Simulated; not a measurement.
A run of the program:

File input.yaml:

```yaml
crystal:
  lattice:
    - [2.73911, 0.0, 0.0]
    - [0.0, 2.73911, 0.0]
    - [0.0, 0.0, 2.96042]
  atoms:
    - { symbol: Co, position: [0.0, 0.0, 0.0], spin: 2.0 }
    - { symbol: P, position: [0.5, 0.5, 0.5] }
hamiltonian:
  xc: r2scan
  pseudopotentials: { kind: paw }
  hubbard: { sites: [{ species: Co, l: d, u_eff: 5.0 }] }
magnetization:
  spin_polarized: true
kpoints:
  mp_grid: { grid: [10, 10, 9] }
scf:
  occupations: { method: fermi_dirac, width: 0.05 }
  n_extra_bands: 6
output:
  forces: true
  stress: true
  eigenvalues: true
  dos: { projected: true, de: 0.05, nscf_kmesh: { grid: [15, 15, 14] } }
  write_density: true
  write_potential: true
  elf: true
  volumetric_format: npy
```

Potentials or basis: built-in PAW.

Command:

```console
$ dft run input.yaml --threads 2 --pin off --max-ram 5632MiB --backend cpu --events-out ev --progress --plain --runs-dir out
```

Hardware: 2 threads of Arm Neoverse V1, with other jobs on the host.

Estimate the wall time of this run.

It took 58 s on 2 threads of Arm Neoverse V1, on a shared host, peak memory 0.98 GiB. Counts: scf iterations 31, plane waves 551, k points 105, bands 17.
